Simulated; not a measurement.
## What a trial cell of Nb2SiO3 relaxes into

Method: DFT PBE, scalar-relativistic, plane waves, PAW. Cutoff 420 eV, Gaussian smearing, Γ-centred meshes. Cell and atoms relax first on a coarse mesh, the cell is then made exact in the group found at 0.06 to 0.08 Å, and last on a converged mesh; the steps can't lower the symmetry of their start. No spin polarisation.

The guess for Nb2SiO3 was made by a generator: species swapped into a database cell of K2NaCl3 (I4/mmm, No. 139), with Nb on the K sites, Si on the Na sites and O on the Cl sites. Lengths were set from tabulated atomic sizes, so they are only a guess.

```cif
data_structure
_symmetry_space_group_name_H-M 'I4/mmm'
_symmetry_Int_Tables_number 139
_cell_length_a 3.2919
_cell_length_b 3.2919
_cell_length_c 13.7001
_cell_angle_alpha 90.000
_cell_angle_beta 90.000
_cell_angle_gamma 90.000
_cell_volume 148.46
loop_
_atom_site_label
_atom_site_type_symbol
_atom_site_symmetry_multiplicity
_atom_site_Wyckoff_symbol
_atom_site_fract_x
_atom_site_fract_y
_atom_site_fract_z
_atom_site_occupancy
Nb1 Nb 4 e 0.00000 0.00000 0.33426 1
Si1 Si 2 a 0.00000 0.00000 0.00000 1
O1 O 4 e 0.50000 0.50000 0.34209 1
O2 O 2 b 0.50000 0.50000 0.00000 1
```

The zero of energy is the elements' standard structures at the same level (O₂ as a molecule); no fitted shifts are applied.

Problem. What does it relax into?

Solution. The symmetry stays I4/mmm (No. 139). The volume per atom shrinks by 12.2 %, from 12.4 to 10.9 Å³. The shortest distance goes from 2.16 Å (Si–O) to 1.69 Å (Si–O). The ratio c/a of the conventional cell changes by a factor of 1.44. Conventional cell: a = 2.789 Å, c = 16.765 Å. Around Nb lie 4 O at 2.40 Å, 4 Nb at 2.79 Å, 4 Nb at 3.01 Å and 1 O at 3.06 Å; Si has 2 O at 1.69 Å and 4 O at 1.97 Å; O on a site of symmetry 4mm is surrounded by 1 Si at 1.69 Å and 4 Nb at 2.40 Å; O on a site of symmetry 4/mmm is surrounded by 4 Si at 1.97 Å, 8 O at 2.60 Å, 4 O at 2.79 Å and 2 Nb at 3.06 Å.

```
Nb Si O
1.0
    -1.39430    1.39430    8.38260
     1.39430   -1.39430    8.38260
     1.39430    1.39430   -8.38260
Nb Si O
2 1 3
Cartesian
  0.0000 0.0000 5.3261
  0.0000 0.0000 11.4391
  0.0000 0.0000 0.0000
  0.0000 0.0000 15.0776
  0.0000 0.0000 1.6876
  0.0000 0.0000 8.3826
```

Problem. Give its energy and gap.

Solution. The energy over the elements is −1.50 eV/atom and the gap on the 16×16×16 mesh of the 6-atom cell is 0 eV (a metal).

The last run used Gaussian smearing of 0.10 eV. A structure relaxed within its symmetry needn't be a true minimum. Another cell of the same search, in Pc, lies 175 meV/atom lower, so this cell isn't the stable form at this level.

Wall-clock times, where recorded: PBE single point (6 atoms), 6.6 s; PBE cell relaxation (3 runs, 6 to 12 atoms), 20 s to 2.6 min each. They ran on one thread of AMD EPYC 9R45 (Zen 5). Launch command: `dft run input.yaml --threads 1 --pin off --max-ram 2560MiB --backend cpu --events-out ev --progress --plain --runs-dir out`. This isn't a like-for-like benchmark. The hosts were shared, and the program was a development build.
